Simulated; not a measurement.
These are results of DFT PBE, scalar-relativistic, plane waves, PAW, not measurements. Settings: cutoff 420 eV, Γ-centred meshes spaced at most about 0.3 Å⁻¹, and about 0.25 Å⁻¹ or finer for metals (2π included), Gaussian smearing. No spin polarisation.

The zero of energy is the elements' standard structures at the same level (N₂ as a molecule); no fitted shifts are applied.

These are static total energies at zero pressure. Larger cells and other orderings weren't all tried, so the list isn't exhaustive.

A search for MgZr₄N₂ gave 4 distinct relaxed structures. Coordination counts Mg or Zr atoms around N (for each partner element, those within 1.25 times its shortest distance or 1.15 times the sum of covalent radii, where it is the nearest in units of that sum or under 1.3). Cells relaxed within their symmetry can be saddle points.

Task: Which structure of MgZr₄N₂ came out lowest?

Result: The one with space group P6_3/mmc (No. 194), reached from: a cell proposed by chemical analogy. It has a = 3.285 Å, c = 26.034 Å, 17.4 Å³/atom, no gap on the mesh. Mg is surrounded by 6 Zr at 3.27 Å and 6 Mg at 3.28 Å; around Zr on its first site lie 3 N at 2.23 Å, 9 Zr at 3.13–3.28 Å and 3 Mg at 3.27 Å; Zr on its second site is surrounded by 3 N at 2.30 Å and 12 Zr at 3.13–3.32 Å; around N lie 6 Zr at 2.23–2.30 Å. Its energy over the elements is −1.02 eV/atom. Whether it is stable depends on the other phases of the system, which aren't compared here. An observed structure of this formula, if there is one, may be missing.

```xyz
14
Lattice="3.2846 0.0000 0.0000 -1.6423 2.8446 0.0000 0.0000 0.0000 26.0337" Properties=species:S:1:pos:R:3 pbc="T T T"
Mg    1.6423    0.9482   19.5253
Mg    0.0000    1.8964    6.5084
Zr    0.0000    0.0000   22.1852
Zr    1.6423    0.9482   24.6707
Zr    0.0000    0.0000    3.8485
Zr    0.0000    1.8964    1.3630
Zr    0.0000    0.0000   16.8653
Zr    1.6423    0.9482   14.3798
Zr    0.0000    0.0000    9.1684
Zr    0.0000    1.8964   11.6539
N     0.0000    1.8964   23.3610
N     1.6423    0.9482    2.6726
N     0.0000    1.8964   15.6895
N     1.6423    0.9482   10.3442
```

Task: How much higher is the I4/mmm structure with 16.8 Å³/atom and coordination N 6 (reached from: a cell proposed by chemical analogy)?

Result: 17 meV/atom. It has no gap on its mesh.

Task: How much higher is the P-3m1 structure with 17.3 Å³/atom and coordination N 6 (reached from: a cell proposed by chemical analogy)?

Result: 15 meV/atom. It has no gap on its mesh.

Some structure types and database cells were kept out of the candidates from the start, so a known form may be missing.
